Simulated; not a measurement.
Theory: DFT PBE, scalar-relativistic, plane waves, PAW. All cells share a 420 eV cutoff and Γ-centred k meshes spaced at most about 0.3 Å⁻¹ (about 0.25 or finer for metals, 2π included). No spin polarisation.

These are static total energies at zero pressure.

**Question.** Order these relaxed structures of Zr₂Cl by energy, lowest first, with the energy over the lowest of them.
A.

Space group P6_3/mmc (No. 194). a = 3.306 Å, b = 3.306 Å, c = 13.001 Å, α = 90.00°, β = 90.00°, γ = 120.00°
```
atom  site  symmetry       x       y       z
  Zr    4f       3m. 0.3333  0.6667  0.4037
  Cl    2b      -6m2  0.0000  0.0000  0.2500
```

B.

Space group P-3m1 (No. 164). a = 4.919 Å, b = 4.919 Å, c = 3.079 Å, α = 90.00°, β = 90.00°, γ = 120.00°
| atom | site | symmetry | x | y | z |
| --- | --- | --- | --- | --- | --- |
| Zr | 2d | 3m. | 0.3333 | 0.6667 | 0.2072 |
| Cl | 1a | -3m. | 0.0000 | 0.0000 | 0.0000 |

C.

Space group Pmma (No. 51). a = 3.149 Å, b = 6.047 Å, c = 10.597 Å, α = 90.00°, β = 90.00°, γ = 90.00°
```csv
atom,site,symmetry,x,y,z
Zr,4k,m..,0.2500,0.2471,0.1194
Cl,2f,mm2,0.2500,0.5000,0.3099
```

**Answer.** A (0 meV/atom), C (374 meV/atom), B (581 meV/atom). Counting Cl atoms around Zr (those within 1.25 times the shortest such distance or 1.15 times the sum of covalent radii, 1.27 where that leaves under three): A has Zr 3; C has Zr 1; B has Zr 3. All come from invented guesses. The lowest form computed isn't among them: it has space group R-3m (No. 166), 24.5 Å³/atom and lies 258 meV/atom below the best shown.

No dispersion correction is applied, so the spacing and binding between layers, chains or molecules are poorly described (Pmma), and this can change margins and order among such cells. In P-3m1 an odd number of electrons in the primitive cell allows no gap without spin; a larger cell or a magnetic state could open one. A magnetic state wasn't ruled out in cells without spin, among them P-3m1. Cells relaxed within their symmetry can be saddle points. Some structure types and database cells were kept out of the candidates from the start, so a known form may be missing.
